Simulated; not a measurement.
# Zn₄SeS₃ and its competing phases

Method: DFT PBE, scalar-relativistic, plane waves, PAW. All cells share a 420 eV cutoff and Γ-centred k meshes spaced at most about 0.3 Å⁻¹ (2π included). No spin polarisation.

Energies over the elements count from the elements' standard structures at the same level, with no fitted energy shifts.

These are static total energies at zero pressure. The reference forms of S and Se are held partly by dispersion forces, which this level lacks.

The competitors are the elements and 6 reference phases of this chemical system (from databases or known types: Zn2SeS, ZnS, ZnS2, ZnS3, ZnSe, ZnSe2), relaxed at the same level; other known phases may be missing.

The candidate was reached from: Se and S ordered on wurtzite sites.

```
Zn Se S
1.0
     3.89523    0.00000    0.00000
    -1.94762    3.37337    0.00000
     0.00000    0.00000   12.78720
Zn Se S
4 1 3
Direct
  0.66667 0.33333 0.00004
  0.66667 0.33333 0.51132
  0.00000 0.00000 0.24436
  0.00000 0.00000 0.75522
  0.00000 0.00000 0.43853
  0.66667 0.33333 0.18499
  0.66667 0.33333 0.69539
  0.00000 0.00000 0.94014
```

Question: Where does it stand against these competitors?

Answer: Not stable. Its formation energy is -0.783 eV/atom. The lowest competing mixture at this composition is this:

```json
{"phase": "ZnS", "space group": "F-43m (No. 216)", "source": "COD", "share of atoms": "0.7500", "ΔE_f (eV/atom)": "-0.822"}
{"phase": "ZnSe", "space group": "F-43m (No. 216)", "source": "Materials Project", "share of atoms": "0.2500", "ΔE_f (eV/atom)": "-0.713"}
```

The mixture lies at -0.795 eV/atom, and the candidate lies 12 meV/atom above it. The candidate matches no cell in the subsets of the Crystallography Open Database and the Materials Project at hand. Such a margin is small enough for a metastable phase. Whether it is a true minimum wasn't tested by phonons.
